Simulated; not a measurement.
Theory: DFT PBE, scalar-relativistic, plane waves, PAW. All cells share a 420 eV cutoff and Γ-centred k meshes spaced at most about 0.3 Å⁻¹ (2π included). No spin polarisation.

All energies are static (0 K, no zero-point motion).

Two relaxed structures of Sn3GeO4:

A.

```yaml
crystal:
  lattice:
    - [3.96649, -3.71313, 0.00000]
    - [3.96649, 3.71313, 0.00000]
    - [-3.90738, 0.00000, 5.11403]
  atoms:
    - { symbol: Sn, position: [0.62900, 0.62900, 0.25916] }
    - { symbol: Sn, position: [0.36507, 0.85769, 0.72719] }
    - { symbol: Sn, position: [0.85769, 0.36507, 0.72719] }
    - { symbol: Ge, position: [0.10693, 0.10693, 0.28893] }
    - { symbol: O, position: [0.46679, 0.04149, 0.49956] }
    - { symbol: O, position: [0.04149, 0.46679, 0.49956] }
    - { symbol: O, position: [0.56208, 0.56208, 0.52799] }
    - { symbol: O, position: [0.97159, 0.97159, 0.47060] }
```

B.

```yaml
crystal:
  lattice:
    - [5.17735, 0.00000, 0.00000]
    - [-0.07846, 5.54855, 0.00000]
    - [-0.02302, -0.21874, 5.76363]
  atoms:
    - { symbol: Sn, position: [0.94329, 0.54517, 0.22117] }
    - { symbol: Sn, position: [0.44832, 0.97808, 0.21661] }
    - { symbol: Sn, position: [0.43961, 0.45504, 0.77300] }
    - { symbol: Ge, position: [0.94032, 0.04088, 0.80090] }
    - { symbol: O, position: [0.80616, 0.35111, 0.91095] }
    - { symbol: O, position: [0.31949, 0.62636, 0.09517] }
    - { symbol: O, position: [0.81790, 0.87946, 0.07433] }
    - { symbol: O, position: [0.28490, 0.12390, 0.90788] }
```

Task: Which would you expect to be lower, and how large is the difference?

Result: B is lower, by 26 meV/atom. A has space group Cm (No. 8), 18.8 Å³/atom and a gap of 0.52 eV on its mesh; B has space group P1 (No. 1), 20.7 Å³/atom and a gap of 1.65 eV. Counting O atoms around Ge and Sn (those within 1.25 times the shortest such distance or 1.15 times the sum of covalent radii, 1.27 where that leaves under three; a plus sign parts nearer from farther groups; a slash parts the counts of unlike sites), A has Sn 2+2/4, Ge 3 and B has Sn 3, Ge 3. Origin: A and B, each invented, then shaken at random and relaxed again. Checks on B: no imaginary mode at Γ (other wave vectors untested).

No dispersion correction is applied, so the spacing and binding between layers, chains or molecules are poorly described (Cm, P1), and this can change margins and order among such cells. Kohn–Sham gaps at this level usually fall short of measured ones. Cells relaxed within their symmetry can be saddle points.
